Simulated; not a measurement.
Wurtzite SrTe (no longer in that coordination), relaxed with r2SCAN: 5 runs in a plane-wave code, each a construction of maximally localised Wannier functions. The symmetry is P6_3/mmc (No. 194, hexagonal); a = 5.677 Å, c = 6.642 Å in the conventional setting, 46.35 Å³ an atom. Sr is surrounded by 5 Te at 3.28–3.32 Å; Te is surrounded by 5 Sr at 3.28–3.32 Å. (Calculated; spin-unpolarised; the phase may be known or hypothetical.)

```
CELL_PARAMETERS angstrom
5.67712 0.00000 0.00000
-2.83856 4.91653 0.00000
0.00000 0.00000 6.64182
ATOMIC_POSITIONS crystal
Sr 0.33333 0.66667 0.93750
Sr 0.66667 0.33333 0.43750
Te 0.33333 0.66667 0.43750
Te 0.66667 0.33333 0.93750
```

Windows count from the top of the filled bands; a dash means that no such window was set (without an outer window there is no disentanglement).

```csv
functional,SCF mesh,trial orbitals,functions,mesh,window (eV),frozen (eV),Ω total (Å²),Ω invariant (Å²),largest spread (Å²),least projectability,"interpolation miss of the model's filled bands (eV, to the nearest computed level)"
PBE,6×6×4,"Te s, Te p",8,6×6×4,–,–,19.36,16.48,2.50,0.93,0.023
PBE,6×6×4,"Te s, Te p",8,3×3×2,–,–,17.47,14.64,2.26,0.94,0.173
PBE,6×6×4,Te p,6,6×6×4,–,–,19.21,19.07,3.21,0.92,0.023
r2SCAN,6×6×4,"Te s, Te p",8,6×6×4,–,–,18.81,15.84,2.40,0.94,0.018
r2SCAN,6×6×4,Te p,6,6×6×4,–,–,18.60,18.49,3.11,0.93,0.017
```

A dash in the last column means that the miss wasn't evaluated.

For Te s, Te p with PBE the spread goes 17.47 Å² (3×3×2), 19.36 Å² (6×6×4): finite differences on a coarse mesh understate it.

Spin-orbit coupling is left out, which matters wherever the heavy atoms make up the band edges.

Run times: 5 timed runs behind this (inputs of 4 atoms) took 4.5 to 14 s of wall time each (median 6.8 s), on 4 threads of AMD EPYC 7R43 (Zen 3). Launch command: `dft run input.yaml --threads 4 --pin off --max-ram 3686MiB --backend cpu --events-out ev --progress --plain --runs-dir out`. The hosts were shared, so the times are rough. The program was a development build.
